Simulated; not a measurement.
The calculation used DFT PBE, scalar-relativistic, plane waves, PAW. All cells share a 420 eV cutoff and Γ-centred k meshes spaced at most about 0.3 Å⁻¹ (about 0.25 or finer for metals, 2π included). No spin polarisation.

Temperature and zero-point effects are left out.

**Question.** Order these relaxed structures of Sn2TeO3 by energy, lowest first, with the energy over the lowest of them.
A.

```cif
data_structure
_symmetry_space_group_name_H-M 'P-4m2'
_symmetry_Int_Tables_number 115
_cell_length_a 3.3713
_cell_length_b 3.3713
_cell_length_c 9.6314
_cell_angle_alpha 90.000
_cell_angle_beta 90.000
_cell_angle_gamma 90.000
_cell_volume 109.47
loop_
_atom_site_label
_atom_site_type_symbol
_atom_site_symmetry_multiplicity
_atom_site_Wyckoff_symbol
_atom_site_fract_x
_atom_site_fract_y
_atom_site_fract_z
_atom_site_occupancy
Sn1 Sn 2 g 0.50000 0.00000 0.64414 1
Te1 Te 1 b 0.50000 0.50000 0.00000 1
O1 O 2 g 0.50000 0.00000 0.41962 1
O2 O 1 a 0.00000 0.00000 0.00000 1
```

B.

```cif
data_structure
_symmetry_space_group_name_H-M 'P3m1'
_symmetry_Int_Tables_number 156
_cell_length_a 3.2742
_cell_length_b 3.2742
_cell_length_c 13.6237
_cell_angle_alpha 90.000
_cell_angle_beta 90.000
_cell_angle_gamma 120.000
_cell_volume 126.48
loop_
_atom_site_label
_atom_site_type_symbol
_atom_site_symmetry_multiplicity
_atom_site_Wyckoff_symbol
_atom_site_fract_x
_atom_site_fract_y
_atom_site_fract_z
_atom_site_occupancy
Sn1 Sn 1 a 0.00000 0.00000 0.04097 1
Sn2 Sn 1 a 0.00000 0.00000 0.43883 1
Te1 Te 1 b 0.33333 0.66667 0.67658 1
O1 O 1 b 0.33333 0.66667 0.11322 1
O2 O 1 c 0.66667 0.33333 0.96762 1
O3 O 1 c 0.66667 0.33333 0.36279 1
```

C.

```cif
data_structure
_symmetry_space_group_name_H-M 'P4/mmm'
_symmetry_Int_Tables_number 123
_cell_length_a 3.0034
_cell_length_b 3.0034
_cell_length_c 13.0711
_cell_angle_alpha 90.000
_cell_angle_beta 90.000
_cell_angle_gamma 90.000
_cell_volume 117.91
loop_
_atom_site_label
_atom_site_type_symbol
_atom_site_symmetry_multiplicity
_atom_site_Wyckoff_symbol
_atom_site_fract_x
_atom_site_fract_y
_atom_site_fract_z
_atom_site_occupancy
Sn1 Sn 2 g 0.00000 0.00000 0.36855 1
Te1 Te 1 a 0.00000 0.00000 0.00000 1
O1 O 2 h 0.50000 0.50000 0.29646 1
O2 O 1 d 0.50000 0.50000 0.50000 1
```

D.

```cif
data_structure
_symmetry_space_group_name_H-M 'P6/mmm'
_symmetry_Int_Tables_number 191
_cell_length_a 5.8882
_cell_length_b 5.8882
_cell_length_c 3.1047
_cell_angle_alpha 90.000
_cell_angle_beta 90.000
_cell_angle_gamma 120.000
_cell_volume 93.22
loop_
_atom_site_label
_atom_site_type_symbol
_atom_site_symmetry_multiplicity
_atom_site_Wyckoff_symbol
_atom_site_fract_x
_atom_site_fract_y
_atom_site_fract_z
_atom_site_occupancy
Sn1 Sn 2 c 0.33333 0.66667 0.00000 1
Te1 Te 1 a 0.00000 0.00000 0.00000 1
O1 O 3 g 0.50000 0.00000 0.50000 1
```

E.

```cif
data_structure
_symmetry_space_group_name_H-M 'Amm2'
_symmetry_Int_Tables_number 38
_cell_length_a 3.2513
_cell_length_b 7.0943
_cell_length_c 9.1331
_cell_angle_alpha 90.000
_cell_angle_beta 90.000
_cell_angle_gamma 90.000
_cell_volume 210.66
loop_
_atom_site_label
_atom_site_type_symbol
_atom_site_symmetry_multiplicity
_atom_site_Wyckoff_symbol
_atom_site_fract_x
_atom_site_fract_y
_atom_site_fract_z
_atom_site_occupancy
Sn1 Sn 2 a 0.00000 0.50000 0.54528 1
Sn2 Sn 2 b 0.50000 0.50000 0.93650 1
Te1 Te 2 a 0.00000 0.50000 0.20683 1
O1 O 4 e 0.50000 0.18575 0.00508 1
O2 O 2 a 0.00000 0.50000 0.78124 1
```

**Answer.** B (0 meV/atom), E (101 meV/atom), A (216 meV/atom), D (319 meV/atom), C (552 meV/atom). Forms: B P3m1; E Amm2; A P-4m2; D P6/mmm; C P4/mmm. Counting O or Te atoms around Sn (for each partner element, those within 1.25 times its shortest distance or 1.15 times the sum of covalent radii, where it is the nearest in units of that sum or under 1.3; a plus sign parts groups by distance over the sum of covalent radii; a slash parts the counts of unlike sites): B has Sn 3/6; E has Sn 6/6+2; A has Sn 1+4; D has Sn 9; C has Sn 4+4. C holds Te–Te nets (shortest 3.00 Å) (bonds between like non-metal atoms; other contacts aren't counted). All come from invented guesses.

Weakly bound directions are ill-defined at this level, which has no dispersion term (P3m1, P-4m2, P4/mmm), and this can change margins and order among such cells. Spin–orbit coupling, which can matter for Te, is left out. Cells relaxed within their symmetry can be saddle points. Some types were kept out of the candidates beforehand, so the set may lack a known form.
